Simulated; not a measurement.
# Notes on NaTaSe$_{2}$

```yaml
crystal:
  lattice:
    - [1.77957, 3.08231, 0.00000]
    - [-1.77957, 3.08231, 0.00000]
    - [0.00000, 0.00000, 15.35320]
  atoms:
    - { symbol: Se, position: [0.33330, 0.33340, 0.14200] }
    - { symbol: Se, position: [0.66660, 0.66670, 0.64200] }
    - { symbol: Se, position: [0.33330, 0.33340, 0.35800] }
    - { symbol: Se, position: [0.66670, 0.66670, 0.85800] }
    - { symbol: Ta, position: [0.00000, 0.00000, 0.25000] }
    - { symbol: Ta, position: [0.00000, 0.00000, 0.75000] }
    - { symbol: Na, position: [0.00000, 0.00000, 0.00000] }
    - { symbol: Na, position: [0.00000, 0.00000, 0.50000] }
```

The numbers come from plane-wave PAW DFT: r2SCAN, no spin polarisation, 500 eV, 11×11×3 Γ-centred k points, fermi-dirac occupations (width 0.1 eV). Nothing was relaxed.

Question: Metal or insulator? Give the gap.

Answer: The gap is 0.62 eV, indirect (the least direct gap found is 1.27 eV).

Question: What is the formation energy?

Answer: -1.09 eV an atom against the elements' usual phases (free molecules for gases, crystals otherwise, with no correction for O₂ or N₂), so it is bound against them; other compounds may still compete. Relaxing would lower it.

Question: Give the Bader charges.

Answer: Bader charges in e: Na +0.85, Ta +1.45, Se -1.15. In the mean Ta gives up most and Se takes most.

Question: Describe some of the short contacts.

Answer: Se–Ta at 2.64 Å: least valence density 0.42 e/Å³ and ELF 0.36 there. Se–Na at 3.00 Å: least valence density 0.07 e/Å³ and ELF 0.03 there, a closed-shell (ionic or weak) contact. Both are smooth PAW fields, read partly inside the augmentation spheres.

Origin: a known structure type with other elements, at an estimated volume, so it need not be a known compound.

Cost: the run behind this (8 atoms in its input) needed 76 s of wall time on one thread (processor not recorded). The program was a development build.
